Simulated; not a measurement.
# How the conductance of Hf/AlN/Mg changes with thickness, part 2 of 6

Wanted: T(E), the conductance and its decay constant for Hf/AlN/Mg. The lower electrode is Hf hcp(0001), the upper one Mg hcp(0001); the barrier is AlN zinc blende(111) (whole bilayers). In the first transport cell, after relaxation, the nearest pair of electrode and barrier is Hf–N at 2.10 Å, along the normal, at the lower face and Mg–Al at 3.17 Å, at a slant, at the upper one. All share a net of side 3.2 Å, which strains the lower electrode by +0.0 %, the upper one by +0.3 % and the barrier by +2.9 %, against typed lattice constants near PBE's. The first steps treat the bulk electrodes alone.

PBE DFT, plane waves, PAW files (the session's first sound run).

So far: Set-up; The strained electrode, electrode Hf hcp(0001); The strained electrode, electrode Mg hcp(0001).

## Step 4: Relaxing the interfaces

System of this step: Hf/AlN/Mg. The cell holds 14 atoms: 4 Hf, 3 N, 3 Al and 4 Mg. Cell: a = 3.200 Å, b = 3.200 Å, c = 41.382 Å, α = 90.0°, β = 90.0°, γ = 120.0°. Vacuum lies along c.

Tunnelling depends exponentially on distance, so the interfaces are relaxed first. A short slab in vacuum serves: only the barrier and the layers next to it are taken over, and later cells can add or drop layers in the barrier's middle. The dipole correction removes the field that unlike faces would set up across the vacuum.

Contents of input.yaml:

```yaml
crystal:
  lattice:
    - [3.2, 0.0, 0.0]
    - [-1.6, 2.7712812921, 0.0]
    - [0.0, 0.0, 41.3821597119]
  atoms:
    - { symbol: Hf, position: [0.33333333, 0.66666667, 0.1933200214] }
    - { symbol: Hf, position: [0.0, 0.0, 0.2543366531] }
    - { symbol: Hf, position: [0.33333333, 0.66666667, 0.3153532849] }
    - { symbol: Hf, position: [0.0, 0.0, 0.3763699166] }
    - { symbol: "N", position: [0.0, 0.0, 0.4370240733] }
    - { symbol: Al, position: [0.33333333, 0.66666667, 0.4520645382] }
    - { symbol: "N", position: [0.33333333, 0.66666667, 0.4971859327] }
    - { symbol: Al, position: [0.66666667, 0.33333333, 0.5122263975] }
    - { symbol: "N", position: [0.66666667, 0.33333333, 0.557347792] }
    - { symbol: Al, position: [0.0, 0.0, 0.5723882569] }
    - { symbol: Mg, position: [0.33333333, 0.66666667, 0.6189682453] }
    - { symbol: Mg, position: [0.0, 0.0, 0.6815388231] }
    - { symbol: Mg, position: [0.33333333, 0.66666667, 0.7441094009] }
    - { symbol: Mg, position: [0.0, 0.0, 0.8066799786] }
kpoints:
  mp_grid: { grid: [8, 8, 1] }
scf:
  occupations: { method: fermi_dirac, width: 0.1 }
  max_iter: 150
hamiltonian:
  xc: pbe
efield:
  axis: 3
  dipole_correction: true
relax:
  f_tol: 0.04
  max_steps: 60
output:
  forces: true
```

Started as:

```console
$ dft run input.yaml --threads 4 --pin off --max-ram 12288MiB --backend cpu --events-out ev --progress --plain --runs-dir out
```

Numbers of over 12 decimals in the logs are rounded to 6 here.

Output:

```text
[...]
Crystal: 14 atoms, lattice volume = 366.981 Å³
Basis set: ecut = 420 eV, 7255 PW (Γ), exchange–correlation on 48×48×576 points (8 copies of the dense FFT grid, shifted against one another)
Bands: 101, of which v1, the nominal top of the filled ones, is band 84 counted from 1 (83 counted from 0)
Symmetry: 6 space group operations
[...]
k-points: 10 of 64 (time reversal used)
[...]
SCF iter   1: F=—  HF=-73349.797656 eV  |F-HF|=—  |Δ(HF+E_count)|=         —  Δρ=7.17e-3  dr2=2.73e1  ethr=1.77e-3  p=0.021 e·Å  D=1.06e-2 V/Å  ΔV_dip=-0.44 eV  dr2_dipole=2.07e1  V_vac-E_F(+/−)=3.91/4.35 eV  ⟨swp⟩=9.7  Hψ=4641  notcnv=0  defer=1
efield: sawtooth ramp at fractional position 0.9500 (placed from the atoms, in the widest stretch of the axis that holds none; the zero of the levels goes with the place), width 0.1000; the density the first Hamiltonian is built on has a dipole p = 0.021 e·Å; the dipole correction subtracts the counter field D = 1.06e-2 V/Å, which shifts the + side's vacuum level by -0.44 eV against the − side's; the planar-averaged density in the ramp window peaks in size at 8.5e-5 e/Å³
[...]
SCF iter   2: F=—  HF=-73349.579872 eV  |F-HF|=—  |Δ(HF+E_count)|=   2.18e-1  Δρ=2.91e-3  dr2=2.03e0  ethr=1.77e-3  p=0.027 e·Å  D=1.34e-2 V/Å  ΔV_dip=-0.55 eV  dr2_dipole=1.35e0  V_vac-E_F(+/−)=3.79/4.35 eV  ⟨swp⟩=2.6  Hψ=1278  notcnv=0  defer=14
[...]
SCF iter   7: F=-73349.552000 eV  HF=-73349.552014 eV  |F-HF|=1.40e-5  |Δ(HF+E_count)|=   2.26e-6  Δρ=2.80e-5  dr2=1.35e-5  ethr=2.38e-8  p=0.026 e·Å  D=1.27e-2 V/Å  ΔV_dip=-0.52 eV  dr2_dipole=3.93e-6  V_vac-E_F(+/−)=3.81/4.33 eV  ⟨swp⟩=5.6  Hψ=3851  notcnv=0
WARN: efield: at this solve's end the planar-averaged density reaches 2.91e-5 e/Å³ inside the ramp window [0.9258, 0.0742] (bound 1e-5 e/Å³); the window's nearer edge stands 4.93 Å from this solve's nearest atom along the axis. Its work functions, free energy, forces, stress, dipole, levels and responses can be off, and this figure does not tell by how much. A short vacuum, a low `basis.ecutwfc` or `basis.ecutrho_ratio` and negative occupations (`scf.occupations.method`) can put density there. See the manual's quickstart, § The vacuum guard
SCF 1 converged in 7 iterations: F = -73349.552000 eV  dr2 = 1.35e-5
[...]
relax step   1: F+E_penalty+E_count = -73349.55199997 eV  Δ(F+E_penalty+E_count) = +0.000e0 eV  max|allowed force component| = 2.237e0 eV/Å  Δτ_max = 0.0000 Å  (7 SCF iters, dr2 threshold 4.00e-5 eV, accepted)
[...]
SCF iter   1: F=—  HF=-73350.682274 eV  |F-HF|=—  |Δ(HF+E_count)|=         —  Δρ=9.64e-3  dr2=2.29e0  ethr=1.37e-3  p=0.026 e·Å  D=1.27e-2 V/Å  ΔV_dip=-0.52 eV  dr2_dipole=7.20e-2  V_vac-E_F(+/−)=3.77/4.30 eV  ⟨swp⟩=1.0  Hψ=3814  notcnv=0  defer=7
efield: sawtooth ramp at fractional position 0.9500 (handed on by an earlier solve), width 0.1000; the density the first Hamiltonian is built on has a dipole p = 0.026 e·Å; the dipole correction subtracts the counter field D = 1.27e-2 V/Å, which shifts the + side's vacuum level by -0.52 eV against the − side's; the planar-averaged density in the ramp window peaks in size at 2.5e-5 e/Å³
[...]
SCF iter   2: F=—  HF=-73350.517783 eV  |F-HF|=—  |Δ(HF+E_count)|=   1.64e-1  Δρ=4.98e-3  dr2=2.49e-1  ethr=1.36e-3  p=0.023 e·Å  D=1.15e-2 V/Å  ΔV_dip=-0.48 eV  dr2_dipole=4.31e-2  V_vac-E_F(+/−)=3.81/4.29 eV  ⟨swp⟩=2.8  Hψ=2148  notcnv=0  defer=10
[...]
SCF iter   7: F=-73350.477809 eV  HF=-73350.477817 eV  |F-HF|=7.68e-6  |Δ(HF+E_count)|=   4.07e-5  Δρ=4.58e-5  dr2=1.79e-5  ethr=5.95e-8  p=0.024 e·Å  D=1.19e-2 V/Å  ΔV_dip=-0.49 eV  dr2_dipole=1.08e-6  V_vac-E_F(+/−)=3.82/4.31 eV  ⟨swp⟩=3.8  Hψ=4167  notcnv=0
[...]
SCF 2 converged in 7 iterations: F = -73350.477809 eV  dr2 = 1.79e-5
relax step   2: F+E_penalty+E_count = -73350.47780922 eV  Δ(F+E_penalty+E_count) = -9.258e-1 eV  max|allowed force component| = 1.002e0 eV/Å  Δτ_max = 0.1962 Å  (7 SCF iters, dr2 threshold 1.00e-4 eV, accepted)
SCF iter   1: F=—  HF=-73351.108733 eV  |F-HF|=—  |Δ(HF+E_count)|=         —  Δρ=1.40e-2  dr2=6.43e0  ethr=3.10e-3  p=0.024 e·Å  D=1.19e-2 V/Å  ΔV_dip=-0.49 eV  dr2_dipole=1.02e-2  V_vac-E_F(+/−)=3.82/4.31 eV  ⟨swp⟩=5.2  Hψ=2953  notcnv=0  defer=2
[...]
SCF iter   7: F=-73350.786599 eV  HF=-73350.786615 eV  |F-HF|=1.69e-5  |Δ(HF+E_count)|=   1.04e-5  Δρ=3.35e-5  dr2=1.61e-5  ethr=3.74e-8  p=0.025 e·Å  D=1.21e-2 V/Å  ΔV_dip=-0.50 eV  dr2_dipole=6.53e-6  V_vac-E_F(+/−)=3.80/4.30 eV  ⟨swp⟩=3.5  Hψ=4057  notcnv=0
[...]
SCF 3 converged in 7 iterations: F = -73350.786599 eV  dr2 = 1.61e-5
relax step   3: F+E_penalty+E_count = -73350.78659858 eV  Δ(F+E_penalty+E_count) = -3.088e-1 eV  max|allowed force component| = 1.368e0 eV/Å  Δτ_max = 0.1930 Å  (7 SCF iters, dr2 threshold 6.28e-5 eV, accepted)
[...]
relax step   4: F+E_penalty+E_count = -73350.87267521 eV  Δ(F+E_penalty+E_count) = -8.608e-2 eV  max|allowed force component| = 1.702e-1 eV/Å  Δτ_max = 0.1963 Å  (6 SCF iters, dr2 threshold 1.00e-4 eV, accepted)
[...]
relax step   5: F+E_penalty+E_count = -73350.87622165 eV  Δ(F+E_penalty+E_count) = -3.546e-3 eV  max|allowed force component| = 1.089e-1 eV/Å  Δτ_max = 0.0686 Å  (7 SCF iters, dr2 threshold 1.81e-6 eV, accepted)
SCF iter   1: F=—  HF=-73350.877366 eV  |F-HF|=—  |Δ(HF+E_count)|=         —  Δρ=4.77e-4  dr2=1.18e-2  ethr=3.46e-5  p=0.029 e·Å  D=1.41e-2 V/Å  ΔV_dip=-0.58 eV  dr2_dipole=2.53e-3  V_vac-E_F(+/−)=3.73/4.31 eV  ⟨swp⟩=2.2  Hψ=1915  notcnv=0  defer=14
[...]
SCF iter   7: F=-73350.877098 eV  HF=-73350.877098 eV  |F-HF|=1.49e-8  |Δ(HF+E_count)|=   3.05e-8  Δρ=1.52e-6  dr2=2.86e-8  ethr=5.95e-11  p=0.028 e·Å  D=1.39e-2 V/Å  ΔV_dip=-0.58 eV  dr2_dipole=1.41e-9  V_vac-E_F(+/−)=3.73/4.30 eV  ⟨swp⟩=4.0  Hψ=4430  notcnv=0
[...]
SCF 6 converged in 7 iterations: F = -73350.877098 eV  dr2 = 2.86e-8
relax step   6: F+E_penalty+E_count = -73350.87709787 eV  Δ(F+E_penalty+E_count) = -8.762e-4 eV  max|allowed force component| = 2.452e-2 eV/Å  Δτ_max = 0.0093 Å  (7 SCF iters, accepted)
SCF converged after 7 iterations
Free energy (F): -73350.877098 eV
[...]
Internal energy: -73350.624591 eV  (E = F + TS)
E sigma→0 (E₀):  -73350.750845 eV
Entropy (-TS):   -0.252506 eV (-18.036 meV/atom)
Fermi energy:    6.649317 eV
Dipole field:    D = 0.013886 V/Å  (p = 0.028162 e·Å, saw-weighted, corrected)
Work function:   Φ+ = 3.7260 eV   Φ− = 4.3009 eV
Levels:          The Fermi level and band energies are counted from a zero that moves with the ramp; work functions are not
Vacuum region:   at the solve's end the planar-averaged density reaches 3.51e-5 e/Å³ inside the ramp window [0.9258, 0.0742] (bound 1e-5 e/Å³)
[...]
--- Forces (eV/Å), atoms counted from 1 ---
  atom   1  Hf     0.00000000    -0.00000000     0.00157440
  atom   2  Hf    -0.00000000     0.00000000    -0.00045579
  atom   3  Hf     0.00000000    -0.00000000     0.00117518
  atom   4  Hf    -0.00000000     0.00000000    -0.01048580
  atom   5  N     -0.00000000     0.00000000     0.01685150
  atom   6  Al     0.00000000    -0.00000000    -0.01597812
  atom   7  N     -0.00000000     0.00000000    -0.00400177
  atom   8  Al     0.00000000    -0.00000000     0.02451949
  atom   9  N     -0.00000000     0.00000000    -0.00494899
  atom  10  Al     0.00000000    -0.00000000    -0.00628249
  atom  11  Mg    -0.00000000     0.00000000    -0.00304044
  atom  12  Mg     0.00000000    -0.00000000     0.00101252
  atom  13  Mg    -0.00000000     0.00000000    -0.00087656
  atom  14  Mg     0.00000000    -0.00000000     0.00096025
  max |Σ_I F_I| component: 2.34e-5 eV/Å
--- Relaxed structure (6 steps of the walk, 6 accepted, 0 SCFs on fresh bases) ---
  F+E_penalty+E_count = -73350.87709787 eV   max|allowed force component| = 2.452e-2 eV/Å
  atoms:
    - { symbol: Hf, position: [0.333333, 0.666667, 0.195185] }
    - { symbol: Hf, position: [-5.868032935504535e-17, 4.531522560041208e-17, 0.253238] }
    - { symbol: Hf, position: [0.333333, 0.666667, 0.315283] }
    - { symbol: Hf, position: [-5.687066814234565e-17, 4.531522560041208e-17, 0.379053] }
    - { symbol: N, position: [-6.15790342317271e-17, 4.531522560041208e-17, 0.429869] }
    - { symbol: Al, position: [0.333333, 0.666667, 0.443814] }
    - { symbol: N, position: [0.333333, 0.666667, 0.490021] }
    - { symbol: Al, position: [0.666667, 0.333333, 0.504644] }
    - { symbol: N, position: [0.666667, 0.333333, 0.550886] }
    - { symbol: Al, position: [-6.103116535728322e-17, 4.531522560041208e-17, 0.566377] }
    - { symbol: Mg, position: [0.333333, 0.666667, 0.628697] }
    - { symbol: Mg, position: [-5.3413364547745895e-17, 4.531522560041208e-17, 0.691446] }
    - { symbol: Mg, position: [0.333333, 0.666667, 0.753833] }
    - { symbol: Mg, position: [-5.342180331494546e-17, 4.531522560041208e-17, 0.816569] }
```

Elapsed: 41 s, on 4 threads of Arm Neoverse V2, shared host; peak memory 1.1 GiB.

Step by step:

```csv
step,energy less that of the first step (eV),largest force component (eV/Å)
1,0.0000,2.2370
2,-0.9258,1.0022
3,-1.2346,1.3675
4,-1.3207,0.1702
5,-1.3242,0.1089
6,-1.3251,0.0245
```

Forces are held to the 6 operations that the run works with; a distortion that breaks them can't arise in this run.

The atoms that moved most (Å):

```csv
atom,dx,dy,dz,length
Mg12,0.000,0.000,0.410,0.410
Mg14,0.000,0.000,0.409,0.409
Mg11,0.000,0.000,0.403,0.403
Mg13,0.000,0.000,0.402,0.402
Al6,0.000,0.000,-0.341,0.341
Al8,0.000,0.000,-0.314,0.314
N7,0.000,0.000,-0.297,0.297
N5,0.000,0.000,-0.296,0.296
```

Numbers from this step:

- free energy: -73350.8771 eV
- Fermi energy: 6.649 eV

The largest force component on a free atom ends at 0.025 eV/Å. At one or more of this run's solves the program warned of density in the dipole ramp over its bound, where dipole, forces and levels can be off.

(Part 2 of 6 ends here.)

[Logs are printed without paths, hosts, clocks, repeated set-up lines and the standing remarks that a program may print on its own settings, such as how far it seeks lower states.]

[Hosts, paths, dates, database ids (printed as entryN), source tags and the programs' standing remarks are cut or masked in the printed files.]
